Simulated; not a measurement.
This Al3GaN4 structure is the end of a relaxation. The cell was found from a structure generator's guess, not taken from experiment.

These are results of DFT PBE, scalar-relativistic, plane waves, PAW, not measurements. Cutoff 420 eV, Γ-centred mesh, Gaussian smearing, no spin polarisation.

```xyz
8
Lattice="3.1420 0.0000 0.0000 0.0000 3.1420 0.0000 0.0000 0.0000 8.8600" Properties=species:S:1:pos:R:3 pbc="T T T"
Al    0.0000    0.0000    6.6820
Al    1.5710    1.5710    0.0000
Al    0.0000    0.0000    2.1780
Ga    1.5710    1.5710    4.4300
N     1.5710    0.0000    7.7700
N     0.0000    1.5710    1.0900
N     1.5710    0.0000    3.2535
N     0.0000    1.5710    5.6065
```

The zero of energy is the elements' standard structures at the same level (N₂ as a molecule); no fitted shifts are applied.

(1) What space group does it have?

(2) What is its formation energy per atom?

(3) Is it a metal?

Answers

(1) P-4m2 (No. 115), with Al and Ga ordered on zinc blende sites. Conventional cell: a = 3.142 Å, c = 8.860 Å. Al on a site of symmetry 2mm has 4 N at 1.90–1.91 Å; around Al on a site of symmetry -4m2 lie 4 N at 1.91 Å; around Ga lie 4 N at 1.96 Å; around N on its first site lie 4 Al at 1.91 Å; 1 more site not described.

(2) −1.117 eV/atom.

(3) No, the gap on the 8×8×4 mesh is 3.21 eV.

The last run used an 8×8×4 mesh (in the run's order of axes) for its 8-atom cell and Gaussian smearing of 0.02 eV. Kohn–Sham gaps at this level usually fall short of measured ones. Symmetry constrained the relaxation, so the result can be a saddle point. Another cell of Al3GaN4 relaxed alike, in P3m1, lies 14 meV/atom lower, so this cell isn't the stable form at this level.

Wall times with 8 atoms in the input, where recorded: PBE single point, 7.9 s; PBE cell relaxation (3 runs), 62 to 89 s each. They ran on one thread of Intel Xeon at 2.5 GHz (Skylake/Cascade Lake). Launch command: `dft run input.yaml --threads 1 --pin off --max-ram 2560MiB --backend cpu --events-out ev --progress --plain --runs-dir out`. The times give a sense of scale, and aren't a controlled comparison. The hosts were shared, so the times are rough. The program was a development build.
